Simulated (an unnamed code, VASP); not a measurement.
This is a calculation of CoO for the unnamed code.

The input input.yaml:

```yaml
crystal:
  lattice:
    - [2.5357852092, 0.0, 0.0]
    - [0.0, 2.5357852092, 0.0]
    - [0.0, 0.0, 2.5357852092]
  atoms:
    - { symbol: Co, position: [0.0, 0.0, 0.0], spin: 2.0 }
    - { symbol: O, position: [0.5, 0.5, 0.5] }
hamiltonian:
  xc: pbe
  pseudopotentials: { kind: paw }
magnetization:
  spin_polarized: true
kpoints:
  mp_grid: { grid: [10, 10, 10] }
scf:
  occupations: { method: fermi_dirac, width: 0.05 }
output:
  forces: true
  stress: true
  eigenvalues: true
```

Potentials or basis: unnamed-code PAW.

The run is started by

```console
$ dft run input.yaml --threads 1 --pin off --max-ram 3584MiB --backend cpu --events-out ev --progress --plain --runs-dir out
```

Task: Translate it to VASP 6.6.1. Potentials there: VASP PAW PBE potentials, release 64 (Co, O).

Result: As run (the cutoff follows the program's own potentials):

INCAR

```
SYSTEM = CoO
PREC = Accurate
ENCUT = 520
EDIFF = 1E-7
ISMEAR = -1
SIGMA = 0.05
LREAL = .False.
LASPH = .True.
NELM = 100
ALGO = Normal
ISIF = 2
LWAVE = .False.
LCHARG = .False.
ISPIN = 2
MAGMOM = 2 0
LORBIT = 11
LMAXMIX = 4
GGA = PE
NBANDS = 18
```

File KPOINTS:

```
regular mesh
0
Gamma
  10 10 10
  0 0 0
```

POSCAR

```
CoO
1.0
    2.5357852092      0.0000000000      0.0000000000
    0.0000000000      2.5357852092      0.0000000000
    0.0000000000      0.0000000000      2.5357852092
Co O
1 1
Direct
    0.0000000000      0.0000000000      0.0000000000
    0.5000000000      0.5000000000      0.5000000000
```

Potentials or basis: VASP PAW PBE potentials, release 64 (Co, O).

Run with:

```sh
$ cat potpaw_PBE.64/Co/POTCAR potpaw_PBE.64/O/POTCAR > POTCAR
$ mpirun -np 1 vasp_std > vasp.out
```

Both were run:

|  | VASP | unnamed code | unnamed code less VASP |
| --- | --- | --- | --- |
| gap on the k mesh at the Fermi level (eV) | none | none | - |
| pressure (GPa) | 22.3 | 22.9 | +0.54 |
| net moment per atom (μB) | 1.50 | 1.50 | +0.001 |
| size of the moment on the site where the two differ most (μB) | 0.46 | 0.48 | +0.022 |

Site moments also hang on the region over which each program counts them. A gap of «none» marks a metal or a gap that the smearing closes. The two sets of potentials don't hold the same shells in valence.

Caveats: a cell with one magnetic atom can't hold antiferromagnetic order, which such compounds often take; semilocal functionals often make such compounds metallic where correlation or magnetic order opens a gap, which also shifts bond lengths; the pressure holds a Pulay correction of +0.8 GPa for the finite cutoff (unnamed code).

How long it took:

- unnamed code: 2.9 s of wall time on 1 thread of an Intel Xeon at 2.3 GHz, started by `dft run input.yaml --threads 1 --pin off --max-ram 3584MiB --backend cpu --events-out ev --progress --plain --runs-dir out`.

Each run was timed once on a host shared with other jobs, which can slow it. A run may also have computed things that aren't shown. The unnamed code was a development build.
